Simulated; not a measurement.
## AlAgS$_{2}$ in the program, settings compared

input.yaml:

```yaml
crystal:
  lattice:
    - [0.0, 5.779474, 0.0]
    - [5.779474, 0.0, 0.0]
    - [2.889737, 2.889737, -5.215694]
  atoms:
    - { symbol: Ag, position: [0.0, 0.0, 0.0] }
    - { symbol: Ag, position: [0.75, 0.25, 0.5] }
    - { symbol: S, position: [0.375, 0.395, 0.75] }
    - { symbol: S, position: [0.605, 0.125, 0.25] }
    - { symbol: S, position: [0.875, 0.855, 0.75] }
    - { symbol: S, position: [0.145, 0.625, 0.25] }
    - { symbol: Al, position: [0.5, 0.5, 0.0] }
    - { symbol: Al, position: [0.25, 0.75, 0.5] }
  symmetry: { tolerance: 0.0003 }
kpoints:
  mp_grid: { grid: [4, 4, 4], shift: [0, 0, 0] }
magnetization:
  spin_polarized: false
scf:
  occupations: { method: fermi_dirac, width: 0.0702 }
hamiltonian:
  pseudopotentials: { kind: paw }
  xc: pbe
basis:
  ecutwfc: 420
output:
  forces: true
  stress: true
  eigenvalues: true
```

The command:

```bash
dft run input.yaml --threads 1 --pin off --max-ram 2560MiB --backend cpu --events-out ev --progress --plain --runs-dir out
```

Origin of the cell: a known structure type with other elements, at an estimated volume, so it need not be a known compound.

Output of this run (shortened):

```
SCF iter   1: F=—  HF=-19870.127424 eV  Δρ=7.39e-4  dr2=8.10e-4  defer=1
SCF iter   2: F=—  HF=-19870.130036 eV  Δρ=3.56e-4  dr2=1.04e-4  defer=1
SCF iter   3: F=—  HF=-19870.130239 eV  Δρ=1.59e-4  dr2=2.64e-5
SCF iter   4: F=—  HF=-19870.130336 eV  Δρ=3.50e-5  dr2=2.67e-6
SCF iter   5: F=—  HF=-19870.130337 eV  Δρ=1.40e-5  dr2=5.15e-7
SCF iter   6: F=-19870.130337 eV  HF=-19870.130337 eV  Δρ=2.78e-6  dr2=1.33e-8
SCF 1 converged in 6 iterations: F = -19870.130337 eV  dr2 = 1.33e-8
SCF converged after 6 iterations
Free energy (F): -19870.130337 eV
Harris-Foulkes:  -19870.130337 eV  (|F-HF|=2.48e-8)
Internal energy: -19870.130332 eV  (E = F + TS)
E sigma→0 (E₀):  -19870.130335 eV
Entropy (-TS):   -0.000005 eV (-0.001 meV/atom)
Fermi energy:    7.182810 eV
--- Per-component energies (eV) ---
  E_band       = -808.174730
  E_kinetic    = 1527.932992
  E_local      = -8338.525673  (includes V_loc(G=0)·N_el)
  E_nonlocal   = 295.116062
  E_hartree    = 3717.833603
  E_xc         = -835.865334
  E_vxc        = -875.139703  (∫ρ·V_xc dr)
  E_paw        = -11142.007286  (= ΣΔE_a)
  E_vpaw       = -853.223833  (= ΣTr[D̂ρ^β])
  E_aug_tail   = 0.000636  (compensation charges beyond the density's cutoff)
  E_ewald      = -5094.615332
  E_smearing   = -0.000005  (= −TS)
  Σ components = -19870.130337   (vs F -19870.130337, Δ=0.00e0)
--- Forces (eV/Å), atoms counted from 1 ---
  atom   1  Ag    -0.000000    -0.000000     0.000000
  atom   2  Ag    -0.000000     0.000000     0.000000
  atom   3  S      1.276559    -0.000000     0.000000
  atom   4  S      0.000000    -1.276559     0.000000
  atom   5  S     -1.276559     0.000000     0.000000
  atom   6  S      0.000000     1.276559     0.000000
  atom   7  Al    -0.000000    -0.000000     0.000000
  atom   8  Al    -0.000000     0.000000     0.000000
  max |Σ_I F_I| component: 2.21e-16 eV/Å
--- Stress (GPa, compression-positive) ---
       -1.741797       0.000000       0.000000
        0.000000      -1.741797      -0.000000
       -0.000000      -0.000000      -0.520393
  P = ⅓ Tr σ = -1.3347 GPa (-13.347 kbar)
```

The same input was run again with these changes:

1. `kpoints.mp_grid.grid` [4, 4, 4] → [5, 5, 5]
2. `scf.algorithm` default → direct_min; `scf.occupations.width` 0.0702 → default; `scf.occupations.method` fermi_dirac → tetrahedron
3. `accuracy` default → medium; `kpoints.mp_grid.grid` [4, 4, 4] → [6, 6, 6]
4. `basis.xc_grid` default → 4; `scf.occupations.width` 0.0702 → default; `scf.occupations.method` fermi_dirac → tetrahedron

```json
{"run": "base", "end": "converged", "SCF iterations": "6", "P (GPa)": "-1.33", "max force component (eV/Å)": "1.277", "gap on mesh (eV)": "1.39", "moment (μB)": "–", "ΔE(σ→0) (meV/atom)": "0"}
{"run": "1", "end": "converged", "SCF iterations": "6", "P (GPa)": "-1.33", "max force component (eV/Å)": "1.275", "gap on mesh (eV)": "1.39", "moment (μB)": "–", "ΔE(σ→0) (meV/atom)": "-0.13"}
{"run": "2", "end": "input refused", "SCF iterations": "0", "P (GPa)": "–", "max force component (eV/Å)": "–", "gap on mesh (eV)": "–", "moment (μB)": "–", "ΔE(σ→0) (meV/atom)": "–"}
{"run": "3", "end": "converged", "SCF iterations": "6", "P (GPa)": "-1.33", "max force component (eV/Å)": "1.275", "gap on mesh (eV)": "1.39", "moment (μB)": "–", "ΔE(σ→0) (meV/atom)": "-0.16"}
{"run": "4", "end": "converged", "SCF iterations": "6", "P (GPa)": "-1.33", "max force component (eV/Å)": "1.277", "gap on mesh (eV)": "1.39", "moment (μB)": "–", "ΔE(σ→0) (meV/atom)": "0.00"}
```

Energies are compared only where functional, datasets, charge and starting cell are the same.

Run 4: forces and stress under tetrahedra may miss the slope of the energy.

The base run took 6.5 s on 1 thread of Intel(R) Xeon(R) Platinum 8259CL CPU @ 2.50GHz (Skylake/Cascade Lake), with other jobs on the host, peak memory 0.53 GiB, from the program's own first density.
